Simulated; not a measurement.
# ReSe2: the cost of one run

Program: an electronic-structure code. Level of theory: DFT LDA+U (U_eff = 1 eV on Re d), plane waves, PAW, no spin–orbit coupling unless a run says so. These are calculated values, not measurements.

### Step 1. The system as given

The structure is monoclinic, space group C2/m (No. 12). The conventional cell has a = 6.573 Å, b = 4.029 Å, c = 4.635 Å, α = 90.00°, β = 90.04°, γ = 90.00°. Around Re (site symmetry 2/m) lie 6 Se at 2.45 to 2.72 Å. Se (site symmetry m) has 3 Re at 2.45 to 2.72 Å as nearest neighbours.

Coordinates:

```cif
data_structure
_symmetry_space_group_name_H-M 'P 1'
_symmetry_Int_Tables_number 1
_cell_length_a 3.8549
_cell_length_b 3.8549
_cell_length_c 4.6347
_cell_angle_alpha 90.034
_cell_angle_beta 90.034
_cell_angle_gamma 63.018
_cell_volume 61.37
loop_
_atom_site_label
_atom_site_type_symbol
_atom_site_fract_x
_atom_site_fract_y
_atom_site_fract_z
_atom_site_occupancy
Re1 Re 0.00000 0.00000 0.00000 1
Se1 Se 0.68790 0.68790 0.28890 1
Se2 Se 0.31210 0.31210 0.71110 1
```

An earlier series on this cell reached its lowest free state from «ferromagnetic start, free, symmetry kept, no search», perhaps among other starts.

### Step 2. Ferromagnetic start, free, default search

The input, input.yaml:

```yaml
crystal:
  lattice:
    - [3.28650419, -2.01469244, 0.0]
    - [3.28650419, 2.01469244, 0.0]
    - [-0.0032356, 0.0, 4.63466009]
  atoms:
    - { symbol: Re, position: [0.0, 0.0, 0.0], spin: 3.0 }
    - { symbol: Se, position: [0.6879, 0.6879, 0.2889] }
    - { symbol: Se, position: [0.3121, 0.3121, 0.7111] }
basis:
  ecutwfc: 420
  ecutrho_ratio: 4
kpoints:
  mp_grid: { grid: [6, 6, 4] }
hamiltonian:
  xc: lda
  hubbard: { sites: [{ site: 0, l: d, u_eff: 1.0 }] }
scf:
  occupations: { method: gaussian, width: 0.05 }
output:
  forces: true
  stress: true
  eigenvalues: true
  populations: true
  hubbard: { sites: [{ site: 0, l: d }] }
magnetization:
  spin_polarized: true
```

Command:

```bash
$ dft run input.yaml --threads 2 --pin off --max-ram 3072MiB --backend cpu --events-out ev --progress --plain --runs-dir out
```

**Question.** How long does this run take on 2 threads of Arm Neoverse N1, shared host, and how much memory does it need?

About 15 s, with a peak of 0.5 GiB.
